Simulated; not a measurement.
**O in place of S: Zn2S and Zn2O**

Level of theory: DFT PBE, scalar-relativistic, plane waves, PAW. All cells share a 420 eV cutoff and Γ-centred k meshes spaced at most about 0.3 Å⁻¹ (about 0.25 or finer for metals, 2π included). No spin polarisation.

Formation energies are uncorrected and refer to the elements' standard structures at the same level (O₂ as a molecule).

Zn2S in the anti-cadmium iodide type (P-3m1 (No. 164); invented) has a = 3.518 Å, c = 4.858 Å, 17.36 Å³/atom, shortest distance 2.52 Å (Zn–S), formation energy -0.23 eV/atom, no gap on its mesh:

```
CELL_PARAMETERS angstrom
3.51794 0.00000 0.00000
-1.75897 3.04663 0.00000
0.00000 0.00000 4.85811
ATOMIC_POSITIONS crystal
Zn 0.33333 0.66667 0.30536
Zn 0.66667 0.33333 0.69464
S 0.00000 0.00000 0.00000
```

Task: The element O takes the place of S, and the cell is relaxed in the same type. What changes?

Result: Zn2O (invented) has a = 3.021 Å, c = 4.627 Å, 12.19 Å³/atom, shortest distance 2.18 Å (Zn–O), formation energy -0.74 eV/atom, no gap on its mesh. The volume per atom changes by -29.8 % and the formation energy by -0.51 eV/atom (from unrounded values). The covalent radius goes from 1.05 Å (S) to 0.66 Å (O), a change of -0.39 Å, and the nearest contact of that site goes from 2.52 Å (S–Zn) to 2.18 Å (O–Zn); the electronegativity goes from 2.58 to 3.44. The lowest form of Zn2S computed here is another, P3_121 (invented), 4 meV/atom lower. So small a margin is within the noise. The lowest form of Zn2O computed here is another, P3m1 (invented), 75 meV/atom lower.

```xyz
3
Lattice="3.0215 0.0000 0.0000 -1.5107 2.6167 0.0000 0.0000 0.0000 4.6265" Properties=species:S:1:pos:R:3 pbc="T T T"
Zn    1.5107    0.8722    3.3211
Zn    0.0000    1.7444    1.3055
O     0.0000    0.0000    0.0000
```

The reference form of S is held partly by dispersion forces, which this level lacks. A cell with a lower form of its own composition isn't stable at this level. Some candidate types were left out of the draw beforehand, so a known form may be missing.

Replacing sulfur with oxygen contracts the cell and strengthens binding relative to the elements. The smaller anion draws zinc closer, while its higher electronegativity and compact 2p shell make the bond more polar and increase the electrostatic attraction. The contraction is anisotropic: a falls from 3.518 to 3.021 Å, but c only from 4.858 to 4.627 Å. Along c, zinc layers face each other without an anion between them, so that spacing is probably governed by Zn–Zn contact rather than anion size.

The missing gap fits the electron count. Zinc is formally monovalent here, and the electrons not taken up by the anion remain in Zn 4s/4p states, which probably form overlapping bands. The larger energy gain doesn't mean that this structure type suits oxygen better, since the oxide has a clearly lower form at 75 meV/atom. Nor does a negative formation energy show that either compound could be made: zinc strongly prefers the divalent state, and decomposition into the metal and ZnO or ZnS was not tested.
